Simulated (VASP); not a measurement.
AlGaN2:

```
Ga Al N
1.0
     3.16689    0.00000    0.00000
    -1.58345    2.74261    0.00000
     0.00000    0.00000    5.07838
Ga Al N
1 1 2
Direct
  0.66667 0.33333 0.49929
  0.33333 0.66667 0.99929
  0.66667 0.33333 0.88071
  0.33333 0.66667 0.38071
```

The cell comes from a database or a generator and needn't be the stable form of this composition.

| Quantity | Value |
| --- | --- |
| Program | VASP 6.6.1 |
| Task | relaxation of cell and atoms |
| Functional | r2SCAN |
| Potentials or basis | VASP PAW PBE potentials, release 64 (Ga_d, Al, N) |
| Cutoff | 600 eV |
| k mesh | 9 × 9 × 5 |
| Occupations | gaussian, width 0.02 eV |
| Spin | no spin polarisation |

At the start: pressure -1.7 GPa; volume 11.03 Å³/atom.

Task: How do energy, volume and symmetry change on relaxing?

Result: Over 12 steps the energy falls by 13.0 meV/atom and the volume is 10.92 Å³/atom (-1.0 %); space group P3m1 (No. 156, to 0.05 Å).

The path:
```
step  energy change (eV)  largest force (eV/Å)  pressure (GPa)  volume (Å³)
   1              0.0000                1.1457           -1.72        44.11
   2             -0.0472                0.3183            1.48        43.35
   3             -0.0504                0.1102            0.77        43.50
   4             -0.0515                0.0532           -0.63        43.80
   5             -0.0516                0.0560           -0.33        43.74
   6             -0.0520                0.0133           -0.03        43.67
   7             -0.0520                0.0110            0.00        43.67
   8             -0.0520                0.0115            0.00        43.67
   9             -0.0520                0.0122           -0.01        43.67
  10             -0.0520                0.0118            0.00        43.67
  11             -0.0520                0.0062            0.00        43.67
  12             -0.0520                0.0042           -0.02        43.67
```

Final structure:
```
Ga Al N
1.0
     3.14513    0.00000    0.00000
    -1.57257    2.72377    0.00000
     0.00000    0.00000    5.09772
Ga Al N
1 1 2
Direct
  0.66667 0.33333 0.50188
  0.33333 0.66667 0.99980
  0.66667 0.33333 0.88740
  0.33333 0.66667 0.37091
```

Caveat: the PAW data sets were made with another functional, which shifts forces and pressure a little.

Cost: the r2SCAN cell relaxation behind this (4 atoms in its input) needed 9.7 min of wall time on one MPI rank of Intel Xeon 6975P-C (Granite Rapids). The command was `mpirun -np 1 vasp_std > vasp.out`. The host was shared with other jobs.
